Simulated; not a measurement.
Formation energy of LuPd₃ in the AuCu3-type structure

Method: PBE, scalar-relativistic; no spin polarisation; PAW, 420 eV, Γ-centred 8×8×8 mesh, 0.05 eV Gaussian smearing. The datasets are the program's generated set soft_2.

The start was a prototype's sites filled with these elements; the Crystallography Open Database holds the compound in this structure.

Symmetry: Pm-3m, No. 221, cubic system. The conventional cell has a = 4.088 Å, b = 4.088 Å, c = 4.088 Å, α = 90.00°, β = 90.00°, γ = 90.00°. Lu (site symmetry m-3m) is surrounded by 12 Pd at 2.89 Å. Pd (site symmetry 4/mmm) is surrounded by 4 Lu at 2.89 Å and 8 Pd at 2.89 Å. (Neighbours are counted to 15 % beyond the shortest distance.)

The elements were computed in their standard states with the same datasets, cutoff and functional. Absolute energies hang on the potentials; compare differences alone.

Energy of the relaxed cell (4 atoms, smearing extrapolated to zero): -35654.493 eV. Elements, in eV/atom: Lu -14732.426, Pd -6972.851.

Task: What is the formation energy?

Result: [-35654.493 − (1 × -14732.426 + 3 × -6972.851)] / 4 = -0.88 eV/atom, or -85 kJ per mole of atoms.

The value is for 0 K, without zero-point energy. A negative value shows stability against the elements alone, not against other compounds or structures.

With 79 valence electrons in the calculation's cell and no magnetic order, the bands, two electrons each, can't all be full or empty: band theory demands a metal. (Only strong correlation, outside this picture, could make a Mott insulator of it.)

Spin–orbit coupling, which matters for such heavy elements, is left out. The relaxed cell is 4 % larger in volume than the cell of this structure in the Crystallography Open Database (16.35 Å³/atom, 1973).

Cost: a run of the PBE single point behind this (4 atoms in its input) took 26 s (wall time) on 2 threads of Arm Neoverse V2, with a peak memory of 0.5 GiB. The command was `dft run input.yaml --threads 2 --pin off --max-ram 2662MiB --backend cpu --events-out ev --progress --plain --runs-dir out`. The host was shared with other jobs. The program was a development build.
